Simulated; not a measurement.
Method: DFT PBE, scalar-relativistic, plane waves, PAW. Settings: cutoff 420 eV, Γ-centred meshes spaced at most about 0.3 Å⁻¹, and about 0.25 Å⁻¹ or finer for metals (2π included), Gaussian smearing. Spin is collinear in cells that carry moments; the others ran without spin or lost their moments.

Temperature and zero-point effects are left out.

Compare these two cells of InIrC4N4, each relaxed at this level.

1. (parallel moments up to 0.5 μB)

```xyz
10
Lattice="6.0221 0.0000 0.0000 0.0000 6.0221 0.0000 0.0000 0.0000 6.0221" Properties=species:S:1:pos:R:3 pbc="T T T"
In    3.0111    3.0111    3.0111
Ir    0.0000    0.0000    0.0000
C     1.1273    1.1273    1.1273
C     1.1273    4.8948    4.8948
C     4.8948    1.1273    4.8948
C     4.8948    4.8948    1.1273
N     1.8110    1.8110    1.8110
N     1.8110    4.2111    4.2111
N     4.2111    1.8110    4.2111
N     4.2111    4.2111    1.8110
```

2. (no moments)

```xyz
10
Lattice="7.4508 0.0000 0.0000 0.0000 7.4508 0.0000 0.0000 0.0000 3.2853" Properties=species:S:1:pos:R:3 pbc="T T T"
In    3.7254    3.7254    0.0000
Ir    0.0000    0.0000    0.0000
C     1.3961    6.0547    0.0000
C     6.0547    1.3961    0.0000
C     1.3961    1.3961    0.0000
C     6.0547    6.0547    0.0000
N     2.2257    5.2250    0.0000
N     5.2250    2.2257    0.0000
N     2.2257    2.2257    0.0000
N     5.2250    5.2250    0.0000
```

Question: Which form is favoured at zero pressure, and by what margin per atom?

Answer: Cell 2 is lower, by 164 meV/atom. Cell 1 has space group P-43m (No. 215), 21.8 Å³/atom and no gap on its mesh; cell 2 has space group P4/mmm (No. 123), 18.2 Å³/atom and no gap. Their magnetic states differ too. The denser one is the lower, and pressure would at first widen the difference. Even the lower one lies +0.36 eV/atom against the reference forms of the elements (uncorrected), so neither is stable at this level. In cell 1, around In lie 4 N at 2.08 Å; around Ir lie 4 C at 1.95 Å; C has 1 N at 1.18 Å and 1 Ir at 1.95 Å; N is surrounded by 1 C at 1.18 Å and 1 In at 2.08 Å. In cell 2, In is surrounded by 4 N at 2.12 Å; Ir has 4 C at 1.97 Å; C has 1 N at 1.17 Å and 1 Ir at 1.97 Å; around N lie 1 C at 1.17 Å and 1 In at 2.12 Å. Both come from invented guesses. Shaken at random and relaxed again, cell 2 falls into a cell with space group Immm (No. 71), 127 meV/atom lower and the lowest form computed, so it is a saddle point or a shallow minimum.

Spin–orbit coupling, which can matter for Ir, is left out. Another magnetic order may lie lower. Cells without such a test can be saddle points. Some structure types and database cells were kept out of the candidates from the start, so a known form may be missing.
